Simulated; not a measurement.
## Calculated gradients around a point defect for CaF2 with yttrium replacing Ca

Defect: yttrium replacing Ca, cell charge +1, 24 atoms; a supercell of CaF2 (fluorite type, Fm-3m) built from a diffraction structure from the COD, with the ions relaxed around the defect (PBE).

Space group Fm-3m (No. 225); a = 10.9240 Å.

| site | Wyckoff | site symmetry | x | y | z |
| --- | --- | --- | --- | --- | --- |
| Y | 4a | m-3m | 0.0000 | 0.0000 | 0.0000 |
| Ca2 | 24d | m.mm | 0.2500 | 0.2500 | 0.0000 |
| Ca8 | 4b | m-3m | 0.5000 | 0.5000 | 0.5000 |
| F9 | 32f | .3m | 0.1207 | 0.1207 | 0.1207 |
| F12 | 32f | .3m | 0.6271 | 0.3729 | 0.3729 |

One atom of each set is listed; the run and its k-mesh use a cell of 24 atoms with edges of 7.72, 7.72, 7.72 Å.

The numbers come from a DFT calculation (r2SCAN, plane waves and PAW, scalar-relativistic, 500 eV cutoff, Γ-centred 3×3×3 k-points, Fermi–Dirac smearing 0.01 eV, cell charge +1).

V_zz is the principal component of the electric field gradient with the largest magnitude, η = (V_xx − V_yy)/V_zz and C_Q = eQV_zz/h.

Moments used: Q(43Ca) = -40.80 mb. A dash for C_Q marks nuclei without such a moment.

Question: List the sites by distance from the defect with their parameters.

Answer: The run is not spin-polarised.

| site | atoms alike | distance (Å) | V_zz (10²¹ V/m²) | η | C_Q (MHz) |
| --- | --- | --- | --- | --- | --- |
| Y | 1 | 0.00 | 0.00 | – | – |
| F9 | 8 | 2.28 | 1.21 | 0.00 | – |
| Ca2 | 6 | 3.86 | -0.87 | 0.75 | 0.857 |
| F12 | 8 | 4.52 | 0.19 | 0.00 | – |
| Ca8 | 1 | 5.46 | 0.00 | – | 0 |

In the pure host every site is cubic and has no gradient, so all of these come from the defect and its images.

The impurity has 8 F at 2.28 Å.

The defect repeats with the cell of 24 atoms, so it feels its images. Ca2, F12 and Ca8 lie about as near to a second image as to the first, so V_zz and η there (zeros too) aren't those beside a lone defect. The relaxation keeps the site symmetry m-3m of the start, so the impurity can't leave its site; a start off the site could end lower. A uniform background compensates the cell's charge. Without spin–orbit coupling (the program notes it for Y) the gradients can shift by some per cent, and by up to a factor of two, as the program warns.

Time and hardware: the run behind this (24 atoms in its input) took 43 s (wall time) on one thread of Arm Neoverse V1. Launch command: `dft run input.yaml --threads 1 --pin off --max-ram 2560MiB --backend cpu --events-out ev --progress --plain --runs-dir out`. The machine was shared with other jobs. The program was a development build.
